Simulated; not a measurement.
## ZrO2 at a changed volume: Field gradients at the nuclei

The cell is a diffraction structure from the COD, relaxed with PBE at fixed cell and then changed (volume scaled by 0.94, ions relaxed).

```cif
data_ZrO2
_symmetry_space_group_name_H-M 'P2_1/c'
_symmetry_Int_Tables_number 14
_cell_length_a 5.0371
_cell_length_b 5.1024
_cell_length_c 5.2015
_cell_angle_alpha 90.000
_cell_angle_beta 99.173
_cell_angle_gamma 90.000
loop_
_atom_site_label
_atom_site_type_symbol
_atom_site_symmetry_multiplicity
_atom_site_Wyckoff_symbol
_atom_site_fract_x
_atom_site_fract_y
_atom_site_fract_z
Zr Zr 4 e 0.2775 0.0400 0.2097
O5 O 4 e 0.0866 0.3676 0.3156
O9 O 4 e 0.4428 0.7603 0.4865
```

One atom of each set is listed.

Computed with an electronic-structure code: DFT, PBE, plane waves and PAW, scalar-relativistic, 420 eV cutoff, Γ-centred 6×6×6 k-points, Fermi–Dirac smearing 0.02 eV.

Conventions: |V_zz| ≥ |V_yy| ≥ |V_xx|, η = (V_xx − V_yy)/V_zz, C_Q = eQV_zz/h.

Zr-91: I = 5/2, Q = -176.0 mb; ¹⁷O: I = 5/2, Q = -25.58 mb. Nuclear quadrupole moments: year-2017 set (Pyykkö).

(1) Which values are expected at the nuclei?

Answers

(1) 

```json
{"site": "Zr", "atoms": "4", "first shell": "7 O at 2.02–2.19 Å", "V_zz (10²¹ V/m²)": "6.29", "η": "0.27", "C_Q (MHz)": "-26.8"}
{"site": "O5", "atoms": "4", "first shell": "3 Zr at 2.02–2.17 Å; also 1 Zr at 3.34 Å", "V_zz (10²¹ V/m²)": "1.75", "η": "0.83", "C_Q (MHz)": "-1.08"}
{"site": "O9", "atoms": "4", "first shell": "4 Zr at 2.10–2.19 Å", "V_zz (10²¹ V/m²)": "1.19", "η": "0.98", "C_Q (MHz)": "-0.734"}
```

Without spin–orbit coupling (the program notes it for Zr) the gradients can shift by some per cent, and by up to a factor of two, as the program warns. At this changed cell the PBE pressure is 17 GPa. Where η is near 1 the sign of V_zz means little.

Run time: the run behind this (12 atoms in its input) took 39 s (wall time) on 4 threads of Arm Neoverse V2, with a peak memory of 0.89 GiB. Command: `dft run input.yaml --threads 4 --pin off --max-ram 8192MiB --backend cpu --events-out ev --progress --plain --runs-dir out`. The host was shared with other jobs. The program was a development build.
